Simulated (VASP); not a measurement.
Input of a VASP 6.6.1 run:

Contents of INCAR:

```
SYSTEM = CuO
PREC = Accurate ; ENCUT = 520
EDIFF = 1E-6 ; ISMEAR = 0
SIGMA = 0.1 ; LREAL = .False.
LASPH = .True. ; NELM = 100
ALGO = Normal ; ISIF = 2
LWAVE = .False. ; LCHARG = .False.
LDIPOL = .True. ; IDIPOL = 3
DIPOL = 0.5 0.5 0.500 ; GGA = PE
IVDW = 12 ; NBANDS = 25
```

KPOINTS

```
regular mesh
0
Gamma
  12 12 1
  0 0 0
```

The input POSCAR:

```
CuO
1.0
    3.8784746148      0.0000000000      0.0000000000
    0.0000000000      3.8784746148      0.0000000000
    0.0000000000      0.0000000000     30.0000000000
Cu O
2 2
Direct
    0.0000000000      0.0000000000      0.5000000000
    0.5000000000      0.5000000000      0.5000000000
    0.0000000000      0.5000000000      0.4999089072
    0.5000000000      0.0000000000      0.5000910928
```

Potentials or basis: VASP PAW PBE potentials, release 64 (Cu, O).

The run is started by

```sh
$ cat potpaw_PBE.64/Cu/POTCAR potpaw_PBE.64/O/POTCAR > POTCAR
$ mpirun -np 1 vasp_std > vasp.out
```

(1) Estimate the dispersion energy per atom.

(2) Estimate the band gap on the k mesh.

Answers

(1) -0.107 eV.

(2) none (metal or under the smearing width).

Caveat: the run has no spin polarisation; semilocal functionals often make such compounds metallic where correlation or magnetic order opens a gap, which also shifts bond lengths.

Run time: the PBE+D3(BJ) single point behind this (4 atoms in its input) took 4.4 min on one MPI rank of AMD EPYC 9R45 (Zen 5). The host was shared with other jobs.
